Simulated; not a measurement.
Equation of state of titanium, fcc

All numbers below come from an electronic-structure code, DFT, r2SCAN, plane waves (500 eV) with PAW, scalar-relativistic. (PAW data from PBE, frozen cores regenerated.)

The cell is scaled uniformly from the relaxed one, with fractional coordinates and shape fixed. Energies are extrapolated to zero smearing, pressures are those at the given smearing. Magnetic state: spin not included.

| V (Å³/atom) | E − E₀ (meV/atom) | P (GPa) |
| --- | --- | --- |
| 15.304 | 100.5 | 17.44 |
| 16.000 | 41.1 | 10.59 |
| 16.695 | 9.1 | 4.83 |
| 17.391 | 0.0 | -0.02 |
| 18.087 | 10.3 | -4.10 |
| 18.782 | 36.8 | -7.53 |
| 19.478 | 76.9 | -10.42 |

(1) Fit a third-order Birch-Murnaghan equation.

Answers

(1) V₀ = 17.35 Å³/atom, B₀ = 112 GPa, B₀′ = 3.3.

Run times: 7 timed runs behind this (r2SCAN equation of state) took 3.6 to 7.6 s of wall time each (median 5.2 s), on one thread of Intel Xeon Platinum 8259CL (Skylake/Cascade Lake). Shared hosts; development build.
